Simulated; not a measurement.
All numbers below come from DFT PBE, scalar-relativistic, plane waves, PAW, and for the lanthanide a 4f-in-core norm-conserving potential. All cells share a 690 eV cutoff and Γ-centred k meshes spaced at most about 0.3 Å⁻¹ (about 0.25 or finer for metals, 2π included). No spin polarisation.

These are static total energies at zero pressure.

Compare these two cells of TmZnS3, each relaxed at this level.

A.

```yaml
crystal:
  lattice:
    - [5.37057, 0.00000, 0.00000]
    - [-2.68528, 4.65105, 0.00000]
    - [0.00000, 0.00000, 6.07907]
  atoms:
    - { symbol: Tm, position: [0.00000, 0.00000, 0.50000] }
    - { symbol: Zn, position: [0.00000, 0.00000, 0.00000] }
    - { symbol: S, position: [0.50000, 0.00000, 0.50000] }
    - { symbol: S, position: [0.00000, 0.50000, 0.50000] }
    - { symbol: S, position: [0.50000, 0.50000, 0.50000] }
```

B.

```yaml
crystal:
  lattice:
    - [3.66510, 0.00000, 0.00000]
    - [0.00000, 3.66510, 0.00000]
    - [0.00000, 0.00000, 7.93498]
  atoms:
    - { symbol: Tm, position: [0.00000, 0.00000, 0.50000] }
    - { symbol: Zn, position: [0.50000, 0.50000, 0.00000] }
    - { symbol: S, position: [0.00000, 0.00000, 0.16217] }
    - { symbol: S, position: [0.00000, 0.00000, 0.83783] }
    - { symbol: S, position: [0.50000, 0.50000, 0.50000] }
```

**Question.** Which would you expect to be lower, and how large is the difference?

**Answer.** B is lower, by 0.39 eV/atom. A has space group P6/mmm (No. 191), 30.4 Å³/atom and no gap on its mesh; B has space group P4/mmm (No. 123), 21.3 Å³/atom and no gap. Counting S atoms around Tm and Zn (those within 1.25 times the shortest such distance or 1.15 times the sum of covalent radii, 1.27 where that leaves under three; the shortest distance is added where it exceeds 1.18 times the sum of covalent radii), A has Tm 6, Zn 12 from 4.1 Å and B has Tm 6, Zn 8 from 2.9 Å. The denser one is the lower, and pressure would at first widen the difference. In A, around Tm lie 6 S at 2.69 Å and 2 Zn at 3.04 Å; Zn has 2 Tm at 3.04 Å; S has 4 S at 2.69 Å and 2 Tm at 2.69 Å. In B, Tm has 6 S at 2.59–2.68 Å; Zn is surrounded by 8 S at 2.89 Å; S on a site of symmetry 4mm has 1 S at 2.57 Å, 1 Tm at 2.68 Å and 4 Zn at 2.89 Å; 1 more site not described. Both come from invented guesses. The lowest form computed isn't among them: it has space group P4/mmm (No. 123), 28.4 Å³/atom and lies 50 meV/atom below the best shown.

In P6/mmm, P4/mmm an odd number of valence electrons (the lanthanide is held trivalent, its 4f shell in the core) allows no gap without spin; another valence of the lanthanide, a larger cell or a magnetic state could open one. Cells relaxed within their symmetry can be saddle points. Some structure types and database cells were kept out of the candidates from the start, so a known form may be missing.

The lanthanide is trivalent by construction, without f bands, f moments or other valences.
